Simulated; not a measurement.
What a trial cell of CdO2 relaxes into

The calculation used an electronic-structure code, DFT PBE, scalar-relativistic, plane waves, PAW. Cutoff 420 eV, Γ-centred k mesh, Gaussian smearing, no spin polarisation in the final step.

CdO2 was placed on the quartz structure type (P3_221, No. 154), with Cd in place of Si, at a guessed volume.

```xyz
9
Lattice="5.1855 0.0000 0.0000 -2.5927 4.4908 0.0000 0.0000 0.0000 5.7043" Properties=species:S:1:pos:R:3 pbc="T T T"
Cd    2.4304    0.0000    3.8029
Cd   -1.2152    2.1048    1.9014
Cd    1.3775    2.3859    0.0000
O     1.4724    1.1941    0.6822
O     3.4152    0.6781    4.4851
O     2.8907    2.6186    2.5837
O     0.2979    1.8722    5.0221
O    -1.1203    3.2967    1.2192
O     0.8224    3.8127    3.1207
```

Steps on the 6×6×4 mesh (9 atoms). 12 of 22 steps are shown, and the free energy counts from the last. Trial steps that were taken back and renewals of the plane-wave basis can be among the rows.

```tsv
step	ΔF (meV/atom)	V (Å³/atom)	P (GPa)	largest force component (eV/Å)
1	7480.1	14.76	175.58	69.736
3	1604.3	16.86	12.95	8.362
5	739.5	15.28	-5.28	1.192
7	585.7	12.96	6.09	2.177
9	294.8	11.36	24.15	3.087
11	82.4	12.36	0.95	1.361
12	24.8	12.08	1.14	0.754
14	4.3	12.05	-0.42	0.092
16	-2.9	11.75	0.45	0.010
18	-3.2	11.87	-1.14	0.062
20	0.2	11.75	-0.71	0.007
22	0.0	11.67	0.03	0.015
```

A final relaxation ran on a 9×9×6 mesh. The relaxed crystal, P3_221 (No. 154):

Space group P3_221 (No. 154). a = 4.664 Å, b = 4.664 Å, c = 5.577 Å, α = 90.00°, β = 90.00°, γ = 120.00°
```tsv
atom	site	symmetry	x	y	z
Cd	3a	.2.	0.3513	0.0000	0.6667
O	6c	1	0.3616	0.1540	0.2391
```

```
Volume per atom          : 11.67 Å³
Density                  : 6.85 g/cm³
Energy over the elements : -0.415 eV/atom
Gap on the 9×9×6 mesh    : 1.17 eV
```

The zero of energy is the elements' standard structures at the same level (O₂ as a molecule); no fitted shifts are applied.

The final run used a 9×9×6 mesh on its 9-atom cell and 0.02 eV smearing.

A structure relaxed within its symmetry needn't be a true minimum.

Time and hardware: 5 timed runs behind this (inputs of 2 to 9 atoms) took 11 s to 16 min of wall time each (median 66 s), on one thread (processor not recorded). Among them: PBE single point, 66 s; PBE cell relaxation (2 runs), 5.7 to 16 min each. Launch command of the longest: `dft run input.yaml --threads 1 --pin off --max-ram 2560MiB --backend cpu --events-out ev --progress --plain --runs-dir out`. This isn't a like-for-like benchmark. The program was a development build.
